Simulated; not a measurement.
**YSi in the CrB-type structure**

Computed with an electronic-structure code (plane waves, PAW, 420 eV cutoff): PBE, scalar-relativistic, no spin polarisation, Γ-centred 10×10×8 mesh, 0.05 eV Gaussian smearing; PAW files: the program's generated set soft_2.

```yaml
crystal:
  lattice:
    - [2.14082, -5.28607, 0.00000]
    - [2.14082, 5.28607, 0.00000]
    - [0.00000, 0.00000, 3.83314]
  atoms:
    - { symbol: Y, position: [0.85939, 0.14061, 0.25000] }
    - { symbol: Y, position: [0.14061, 0.85939, 0.75000] }
    - { symbol: Si, position: [0.57594, 0.42406, 0.25000] }
    - { symbol: Si, position: [0.42406, 0.57594, 0.75000] }
```

The cell came from substitution into a structure type; whether the compound takes it is for experiment to say.

The cell above was scaled in volume, and shape and atoms were relaxed at each volume within its symmetry. Energies are counted from the cell above.

The cell is relaxed to zero pressure at this level.

```csv
V (Å³/atom),ΔE (meV/atom),P from the stress (GPa)
20.496,20.21,5.71
20.821,10.40,3.99
21.255,2.50,1.89
21.689,0.00,0.00
22.123,2.36,-1.70
22.556,9.11,-3.24
23.207,26.50,-5.26
23.858,51.47,-6.98
```

**Question.** Do the energies and the pressures agree? Compare −ΔE/ΔV between neighbouring points (1 meV/Å³ = 0.1602 GPa) with the mean of their pressures.

**Answer.** 
| interval (Å³/atom) | −ΔE/ΔV (GPa) | mean P (GPa) |
| --- | --- | --- |
| 20.50 to 20.82 | 4.8 | 4.8 |
| 20.82 to 21.26 | 2.9 | 2.9 |
| 21.26 to 21.69 | 0.9 | 0.9 |
| 21.69 to 22.12 | -0.9 | -0.9 |
| 22.12 to 22.56 | -2.5 | -2.5 |
| 22.56 to 23.21 | -4.3 | -4.2 |
| 23.21 to 23.86 | -6.1 | -6.1 |
They differ by 0.04 GPa at most.

**Question.** What do the two routes give for V0, B0 and B0′?

**Answer.** A third-order Birch–Murnaghan fit of the energies: V0 = 21.69 Å³/atom, B0 = 90 GPa, B0′ = 4.2. A polynomial of P in ln V, with B = −dP/d ln V at P = 0: V0 = 21.69 Å³/atom, B0 = 90 GPa, B0′ = 4.2.

B0·V0 = 89.7 GPa × 21.69 Å³ = 12.14 eV/atom sets the scale: near the minimum ΔE ≈ ½ B0 V0 x², with x = V/V0 − 1, and a pressure of 0.9 GPa squeezes the volume by about 1 %. At the ends of the curve: x = −5.5 % predicts 18.3 meV/atom and the run gives 20.2; x = +10.0 % predicts 60.8 meV/atom and the run gives 51.5. The lopsidedness is anharmonic: atoms resist being pushed together more than being pulled apart. The run is a metal.

Wall-clock times with 4 atoms in the input, where recorded: PBE fixed-volume relaxation (7 runs), 26 to 32 s each; PBE single point, 44 s. They ran on 2 threads of Arm Neoverse V2. Launch command: `dft run input.yaml --threads 2 --pin off --max-ram 2662MiB --backend cpu --events-out ev --progress --plain --runs-dir out`. The times give a sense of scale, and aren't a controlled comparison. The hosts were shared, so the times are rough. The program was a development build.
